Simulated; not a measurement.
# What DFT gives for PtSe₂

```yaml
crystal:
  lattice:
    - [6.11050, 0.00000, 0.00000]
    - [0.00000, 6.11050, 0.00000]
    - [0.00000, 0.00000, 4.17239]
  atoms:
    - { symbol: Pt, position: [0.00000, 0.00000, 0.00000] }
    - { symbol: Pt, position: [0.50000, 0.50000, 0.50000] }
    - { symbol: Se, position: [0.30200, 0.30200, 0.00000] }
    - { symbol: Se, position: [0.19800, 0.80200, 0.50000] }
    - { symbol: Se, position: [0.69800, 0.69800, 0.00000] }
    - { symbol: Se, position: [0.80200, 0.19800, 0.50000] }
```

Single point with PBE, no spin polarisation. Cutoff 420 eV, PAW datasets, 6×6×8 Γ-centred k mesh, fermi-dirac filling (width 0.1103 eV).

Is it stable against the elements?

0.08 eV an atom against the elements' usual phases (free molecules for gases, crystals otherwise, with no correction for O₂ or N₂), so at this geometry it isn't bound against them. Relaxing would lower it.

Which element gives electrons and which takes them?

Bader charges in e: Pt +0.09, Se -0.05. In the mean Pt gives up most and Se takes most.

What do density and ELF say about some of the short contacts?

Pt–Se at 2.61 Å: least valence density 0.45 e/Å³ and ELF 0.41 there. Both are smooth PAW fields, read partly inside the augmentation spheres.

Which atom feels the largest force, and which way?

The largest is on Se5 (and as large on other atoms): 0.57 eV/Å, components (-0.40, -0.40, 0.00). It makes 180° with the line to a nearest neighbour, Pt1 at 2.61 Å, pointing away from it.

What happens at the Fermi level?

It is a metal, with about 8.4 states/eV a cell as the mean within 0.25 eV of the Fermi level, mostly Se p (76 %) and Pt d (21 %).

Origin: a known structure type with other elements, at an estimated volume, so it need not be a known compound. Caveats: many states at the Fermi level without spin polarisation, so a magnetic state may lie lower.

Timing: the run behind this (6 atoms in its input) took 74 s of wall time on one thread (processor not recorded). The program was a development build.
